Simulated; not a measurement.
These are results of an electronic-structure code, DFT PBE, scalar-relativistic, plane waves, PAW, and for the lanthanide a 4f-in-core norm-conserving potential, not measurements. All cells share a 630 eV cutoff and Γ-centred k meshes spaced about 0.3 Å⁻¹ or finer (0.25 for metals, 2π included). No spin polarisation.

Relaxed structures of Dy₂H, with energies over the first row. Coordination counts H atoms around Dy (those within 1.25 times the shortest such distance or 1.15 times the sum of covalent radii; a slash parts the counts of unlike sites).

```
#                             form            sites  V (Å³/atom)  coordination  ΔE (meV/atom)
1                         P6_3/mmc  Dy 2a, 2d; H 2b         22.2        Dy 2/3              0
2  anti-cadmium iodide type, P-3m1      Dy 2d; H 1a         21.0          Dy 3             15
3       anti-rutile type, P4_2/mnm      Dy 4f; H 2a         21.2          Dy 3             61
```

A further structure, relaxed alike:

```cif
data_structure
_symmetry_space_group_name_H-M 'P-4m2'
_symmetry_Int_Tables_number 115
_cell_length_a 3.6159
_cell_length_b 3.6159
_cell_length_c 5.2173
_cell_angle_alpha 90.000
_cell_angle_beta 90.000
_cell_angle_gamma 90.000
_cell_volume 68.22
loop_
_atom_site_label
_atom_site_type_symbol
_atom_site_symmetry_multiplicity
_atom_site_Wyckoff_symbol
_atom_site_fract_x
_atom_site_fract_y
_atom_site_fract_z
_atom_site_occupancy
Dy1 Dy 2 g 0.00000 0.50000 0.76496 1
H1 H 1 a 0.00000 0.00000 0.00000 1
```

Question: Where does it fall in the ranking, and at what energy?

Answer: It is the lowest, 15 meV/atom below row 1, with space group P-4m2 (No. 115) and 22.7 Å³/atom. Counting H atoms around Dy, this cell has Dy 2 and row 1 has Dy 2/3. Dy is surrounded by 2 H at 2.18 Å and 12 Dy at 3.54–3.77 Å; around H lie 4 Dy at 2.18 Å.

The k mesh leaves some 4 meV/atom of noise in the energy of each metallic cell. With hydrogen, zero-point motion can shift such differences by 10 meV/atom or more. With atoms moved at random, row 2 and the further cell came back. Row 1 and row 3 had no clear such test and can be saddle points. Some candidate types were left out of the draw beforehand, so a known form may be missing.

The lanthanide is trivalent by construction, without f bands, f moments or other valences.

Wall time of the runs, where recorded: PBE cell relaxation (4 runs, 3 to 6 atoms), 1.9 to 2.9 min each on one thread; PBE phonon run, 5.2 min on 3 threads. They ran on Intel Xeon Platinum 8259CL (Skylake/Cascade Lake). Launch command of the longest: `dft run input.yaml --threads 3 --pin off --max-ram 8448MiB --backend cpu --events-out ev --progress --plain --runs-dir out`. This isn't a like-for-like benchmark. The hosts were shared with other jobs. The program was a development build.
